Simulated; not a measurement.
Computed with an electronic-structure code, DFT PBE, scalar-relativistic, plane waves, PAW. All cells share a 420 eV cutoff and Γ-centred k meshes spaced about 0.3 Å⁻¹ or finer (0.25 for metals, 2π included). No spin polarisation.

These relaxed cells of CuMo7 both derive from the bcc lattice, more or less distorted, and differ in how Cu and Mo are arranged on its sites.

Cell 1.

```
CELL_PARAMETERS angstrom
-3.13458 3.13458 3.13458
3.13458 -3.13458 3.13458
3.13458 3.13458 -3.13458
ATOMIC_POSITIONS crystal
Cu 0.00000 0.00000 0.00000
Mo 0.00000 0.50000 0.50000
Mo 0.50000 0.50000 0.50000
Mo 0.50000 0.50000 0.00000
Mo 0.50000 0.00000 0.00000
Mo 0.00000 0.50000 0.00000
Mo 0.50000 0.00000 0.50000
Mo 0.00000 0.00000 0.50000
```

Cell 2.

```
CELL_PARAMETERS angstrom
3.18679 0.00000 0.00000
0.00000 3.18679 0.00000
0.00000 0.00000 12.08893
ATOMIC_POSITIONS crystal
Cu 0.00000 0.00000 0.00000
Mo 0.50000 0.50000 0.88312
Mo 0.50000 0.50000 0.11688
Mo 0.00000 0.00000 0.23963
Mo 0.50000 0.50000 0.37025
Mo 0.00000 0.00000 0.50000
Mo 0.50000 0.50000 0.62975
Mo 0.00000 0.00000 0.76037
```

Q: Which of the two orders is favoured, and by what margin per atom?

A: Cell 2 (P4/mmm) is lower; cell 1 (Im-3m) lies 30 meV/atom higher. Cell 2, 15.3 Å³/atom, no gap on its mesh: Cu is surrounded by 8 Mo at 2.66 Å, 2 Mo at 2.90 Å and 4 Cu at 3.19 Å; Mo on a site of symmetry 4mm is surrounded by 4 Cu at 2.66 Å, 5 Mo at 2.70–2.83 Å and 5 Mo at 3.06–3.19 Å; Mo on a second site of symmetry 4mm has 8 Mo at 2.70–2.75 Å, 1 Cu at 2.90 Å and 5 Mo at 3.15–3.19 Å; Mo on a third site of symmetry 4mm is surrounded by 8 Mo at 2.75 Å and 6 Mo at 3.06–3.19 Å; 1 more site not described. Cell 1, 15.4 Å³/atom, no gap on its mesh: Cu is surrounded by 8 Mo at 2.71 Å and 6 Mo at 3.13 Å; Mo on a site of symmetry 4/mmm has 8 Mo at 2.71 Å, 2 Cu at 3.13 Å and 4 Mo at 3.13 Å; around Mo on a site of symmetry -3m lie 2 Cu at 2.71 Å, 6 Mo at 2.71 Å and 6 Mo at 3.13 Å. Another cell of the search lies lower still, by 52 meV/atom.

The k mesh leaves some 4 meV/atom of noise in the energy of each metallic cell. Trial moments fell under 0.15 μB along the way in Im-3m and P4/mmm; another start might hold them. With atoms moved at random, cell 2 came back. Cell 1 had no clear such test and can be a saddle point. Other orderings may lie lower.

Wall time of the runs with 8 atoms in the input, where recorded: PBE single point (2 runs), 22 to 49 s each; PBE cell relaxation (3 runs), 62 s to 4 min each. They ran on one thread of Intel Xeon at 2.7 GHz. Launch command: `dft run input.yaml --threads 1 --pin off --max-ram 2560MiB --backend cpu --events-out ev --progress --plain --runs-dir out`. Each time covers all that its run computed. The hosts were shared with other jobs. The program was a development build.
